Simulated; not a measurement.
# What a change of settings does: CsH

First run: DFT, PBEsol, PAW with the program's default frozen-core files, scalar-relativistic.

Command: `dft run input.yaml --threads 1 --pin off --max-ram 2048MiB --backend cpu --events-out ev --progress --plain --runs-dir out` It took 0.85 s on 1 thread of AMD EPYC 9R45 96-Core Processor (Zen 5) (shared host), peak memory 0.35 GiB.

```yaml
crystal:
  lattice:
    - [0.0, 2.896490225, 2.896490225]
    - [2.896490225, 0.0, 2.896490225]
    - [2.896490225, 2.896490225, 0.0]
  atoms:
    - { symbol: Cs, position: [0.0, 0.0, 0.0] }
    - { symbol: H, position: [0.5, 0.5, 0.5] }
kpoints:
  mp_grid: { grid: [8, 8, 8] }
  band_path:
    path:
      - [0.0, 0.0, 0.0]
      - [0.5, 0.0, 0.5]
      - [0.625, 0.25, 0.625]
      - [0.375, 0.375, 0.75]
      - [0.0, 0.0, 0.0]
      - [0.5, 0.5, 0.5]
      - [0.5, 0.25, 0.75]
      - [0.5, 0.0, 0.5]
    npoints: 6
scf:
  occupations: { method: fermi_dirac, width: 0.03 }
hamiltonian:
  xc: pbesol
  pseudopotentials: { kind: paw }
output:
  forces: true
  stress: true
  eigenvalues: true
  populations: true
```

The base volume is that of a database entry, with shape and atoms relaxed on PAW files at held volume, so it needn't be at zero pressure; the structure needn't be the stable phase, at rest or compressed.

This run: volume at 0.75 of the series' base cell.

It converges in 6 SCF iterations at a pressure of 3.52 GPa, cutoff 420 eV.

The input is then changed:

```diff
   pseudopotentials: { kind: paw }
+  dispersion: d3bjatm
 output:
```

Task: Predict the outcome of the changed run.

Result: It converges in 6 SCF iterations at a pressure of 2.45 GPa, cutoff 420 eV.
